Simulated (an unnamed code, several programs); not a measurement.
Li₃ClO (antiperovskite), relaxed with r2SCAN in the unnamed code (plane waves, PAW): space group Pm-3m (No. 221), cubic; a = 3.849 Å in the conventional setting, 11.40 Å³ an atom. Cl has 12 Li at 2.72 Å; O has 6 Li at 1.92 Å; Li has 2 O at 1.92 Å and 4 Cl at 2.72 Å. The cell was then scaled with its shape and fractional coordinates held. The structure was generated, not taken from experiment, and needn't be the ground state; spin polarisation is off.

| V (Å³/atom) | E (meV/atom) |
| --- | --- |
| 10.720 | 8.29 |
| 11.404 | 0.00 |
| 11.747 | 1.66 |
| 12.089 | 6.47 |

Q: Pass a cubic E = c₀ + c₁u + c₂u² + c₃u³, with u = V − 11.490 Å³, through these points.

A: c₀ = 0.09, c₁ = +2.358, c₂ = 15.180, c₃ = -2.2257 (meV and Å³).

Q: Where is the minimum, and what bulk modulus follows?

A: dE/du = 0 at u = -0.076, so V₀ = 11.41 Å³. B = V₀ d²E/dV² = 11.41 × (2c₂ + 6c₃u) = 11.41 × 31.381 = 358 meV/Å³, and 1 meV/Å³ is 0.16022 GPa: 57 GPa. A third-order Birch-Murnaghan fit to all five points gives 11.41 Å³ and 57 GPa.

Q: Predict the energy and the pressure at the withheld volume, 11.062 Å³.

A: With u = -0.428: E ≈ 2.04 meV and P = −dE/dV ≈ +1.90 GPa. The run gives 2.01 meV and, from its stress, +1.89 GPa.

Cost: 5 of the runs behind this (r2SCAN single point; inputs of 5 atoms) needed 1.8 to 1.9 s of wall time each (median 1.9 s), on 2 threads of Arm Neoverse V1. Launch command: `dft run input.yaml --threads 2 --pin off --max-ram 3686MiB --backend cpu --events-out ev --progress --plain --runs-dir out`. The hosts were shared, and the unnamed code was a development build.
